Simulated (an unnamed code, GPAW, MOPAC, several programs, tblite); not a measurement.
# GeF2 (a single layer): cheap methods against density-functional theory

GeF2 as a single layer in vacuum is computed with 9 methods, from the cheapest up to r2SCAN.

Program: MOPAC, tblite, GPAW, the unnamed code (versions at each run). Level of theory: no spin polarisation, static lattice; gaps from single points on the cell relaxed beforehand with r²SCAN. These are calculated values, not measurements.

## 1. Starting point

The structure is trigonal, space group P-3m1 (No. 164). Conventional cell: a = 3.570 Å, b = 3.570 Å, c = 27.733 Å, α = 90.00°, β = 90.00°, γ = 120.00°. Ge (site symmetry -3m) has 6 F at 2.27 Å as nearest neighbours. F (site symmetry 3m) has 3 Ge at 2.27 Å as nearest neighbours.

Coordinates:

```
Ge F
1.0
     3.57002    0.00000    0.00000
    -1.78501    3.09173    0.00000
     0.00000    0.00000   27.73327
Ge F
1 2
Direct
  0.00000 0.00000 0.32452
  0.33333 0.66667 0.35865
  0.66667 0.33333 0.29039
```

The cell holds a single layer (1T monolayer) with vacuum along c; the form is built, and need not be the compound's stable one.

**Question.** The methods are PM6, PM7, GFN1-xTB (tblite), GFN2-xTB (tblite), PBE/single-zeta, coarse PBE, GLLB-SC, PBE, r2SCAN. What gap does r2SCAN give on this cell, and which other methods (full PBE left aside) come nearest to r2SCAN and farthest in gap?

```
                                      quantity                                  value
                                        r2SCAN                            gap 2.86 eV
gap: nearest and farthest of the other methods  coarse PBE (-0.19 eV), PM7 (+7.40 eV)
```

For the gap, of the 7 methods compared (full PBE left aside), coarse PBE comes nearest to r2SCAN and PM7 is farthest. A minimal basis or a coarse cutoff and mesh shifts results by its own error, so closeness to r2SCAN can be chance. Cluster runs see only the k-points that fold onto the zone centre, so their gaps can miss the band edges. GLLB-SC is compared with its derivative discontinuity added. CPU times: r2SCAN itself, 24 s. r2SCAN is a yardstick, not the truth: it usually gives gaps below the measured ones.

Hardware for the timed runs behind this: 1 to 2 threads of Arm Neoverse V1. The hosts were shared with other jobs. The unnamed code was a development build.
